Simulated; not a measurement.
Level of theory: DFT PBE, scalar-relativistic, plane waves, PAW. Several structures of Cd2Cu2O from a search were relaxed, and the powder pattern of one of them was computed from 10° to 70° in 2θ (λ = 1.5406 Å).

Cu Kα1 powder pattern (kinematic, no thermal factors).
```json
{"2θ (°)": "17.47", "relative intensity": "4"}
{"2θ (°)": "33.81", "relative intensity": "8"}
{"2θ (°)": "35.37", "relative intensity": "100"}
{"2θ (°)": "41.07", "relative intensity": "45"}
{"2θ (°)": "44.94", "relative intensity": "1"}
{"2θ (°)": "54.21", "relative intensity": "3"}
{"2θ (°)": "59.48", "relative intensity": "33"}
{"2θ (°)": "62.50", "relative intensity": "1"}
```

Task: Which structure gives it?
A. Space group Fd-3m (No. 227), cubic, a = 8.785 Å. Cd is surrounded by 6 Cd at 3.11 Å and 6 Cu at 3.11 Å; around Cu lie 2 O at 1.90 Å, 6 Cd at 3.11 Å and 6 Cu at 3.11 Å; around O lie 4 Cu at 1.90 Å.
B. Space group P4/mmm (No. 123), tetragonal, a = 3.439 Å, c = 6.505 Å. Cd on its first site is surrounded by 4 O at 2.43 Å; around Cu lie 1 O at 2.01 Å, 1 Cu at 2.49 Å and 4 Cd at 2.73 Å; O is surrounded by 2 Cu at 2.01 Å and 4 Cd at 2.43 Å; 1 more site not described.
C. Space group P-3m1 (No. 164), trigonal, a = 3.174 Å, c = 8.704 Å. Around Cd lie 3 O at 2.36 Å and 3 Cu at 2.73 Å; around Cu lie 3 Cu at 2.48 Å, 3 Cd at 2.73 Å and 6 Cu at 3.17 Å; O is surrounded by 6 Cd at 2.36 Å.

Result: A. Its strongest line, at 2θ = 35.37°, has d = λ/(2 sin θ) = 2.536 Å and is the (2 2 2) reflection of the conventional Fd-3m cell with a = 8.785 Å. The others have their strongest lines at 38.0° (P4/mmm); 38.7° (P-3m1). In energy it is level with the lowest of those shown within the noise.

These are computed cells and needn't be stable.

Cost: 3 of the runs behind this (PBE cell relaxation; inputs of 5 to 10 atoms) took 72 to 86 s of wall time each, on one thread of Arm Neoverse V2. Launch command: `dft run input.yaml --threads 1 --pin off --max-ram 2560MiB --backend cpu --events-out ev --progress --plain --runs-dir out`. The hosts were shared with other jobs. The program was a development build.
